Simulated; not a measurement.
## Structures of Ga$_{2}$As: which is lowest?

Plane-wave DFT with scalar-relativistic PAW potentials, cutoff 420 eV, Γ-centred meshes chosen by cell and gap, Gaussian smearing with energies taken to zero width. Every cell was relaxed (cell and atoms) in a run of its own, within the symmetry of its start. Functional: PBE.

Relaxed structures (starts from databases or built by putting these elements on another compound's sites):
A. Pmmn, 6 atoms in the computed cell, a = 3.741 Å, b = 3.883 Å, c = 8.339 Å; sites (symmetry × multiplicity) Ga mm2 × 2 + mm2 × 2, As mm2 × 2; start: built
B. P6/mmm, 3 atoms in the computed cell, a = 4.868 Å, c = 2.879 Å; sites (symmetry × multiplicity) Ga -6m2 × 2, As 6/mmm × 1; start: built
C. P4/nmm, 6 atoms in the computed cell, a = 3.848 Å, c = 8.046 Å; sites (symmetry × multiplicity) Ga -4m2 × 2 + 4mm × 2, As 4mm × 2; start: built

Task: Rank them by energy. Could pressure change the order?

Result:
```tsv
structure	group	E − E(lowest) (meV/atom)	V (Å³/atom)	gap on mesh (eV)
A	Pmmn	0.0	20.19	0.00
C	P4/nmm	20.9	19.86	0.00
B	P6/mmm	170	19.70	0.00
```

A is lowest, 21 meV/atom under C. The two lowest differ in volume by under 3 %, too little for a first-order estimate of what pressure does to that pair (other pairs aren't weighed here); with rigid cells even 3 % in favour of the higher one would need about 6 GPa. Other structures may lie lower than all of these, and vibrations aren't counted.

Timing: 3 timed runs behind this (PBE cell relaxation; inputs of 3 to 6 atoms) took 66 s to 2.9 min of wall time each, on one thread of Intel Xeon 6975P-C (Granite Rapids). Launch command: `dft run input.yaml --threads 1 --pin off --max-ram 2560MiB --backend cpu --events-out ev --progress --plain --runs-dir out`. The hosts were shared, so the times are rough. The program was a development build.
